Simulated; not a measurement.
Method: DFT PBE, scalar-relativistic, plane waves, PAW. Several structures of SnC2 were relaxed, and the powder pattern of one of them was computed from 10° to 70° in 2θ (λ = 1.5406 Å; lines under 1 % are left out).

Cu Kα1 powder pattern (kinematic, no thermal factors).
2θ (°) (relative intensity): 23.49 (100), 26.45 (75), 33.47 (67), 35.67 (71), 43.15 (64), 48.05 (21), 54.16 (28), 54.46 (9), 55.68 (27), 60.11 (16), 61.26 (38), 65.45 (18)

Task: Which structure gives it?
1. Space group P4/mbm (No. 127), tetragonal, a = 5.351 Å, c = 3.367 Å. Around Sn lie 4 C at 2.27 Å; around C lie 1 C at 1.29 Å and 2 Sn at 2.27 Å.
2. Space group I4_1/amd (No. 141), tetragonal, a = 2.732 Å, c = 21.827 Å. Sn is surrounded by 2 C at 2.53 Å and 4 Sn at 2.73 Å; C has 2 C at 1.42 Å and 1 Sn at 2.53 Å.
3. Space group P-6m2 (No. 187), hexagonal, a = 3.366 Å, c = 4.172 Å. Sn has 6 C at 2.41 Å; C is surrounded by 1 C at 1.31 Å and 3 Sn at 2.41 Å.

Result: 1. Its strongest line, at 2θ = 23.49°, has d = λ/(2 sin θ) = 3.784 Å and is the (1 1 0) reflection of the conventional P4/mbm cell with a = 5.351 Å, c = 3.367 Å. The others have their strongest lines at 16.2° (2); 37.6° (3).

The cells needn't be stable.
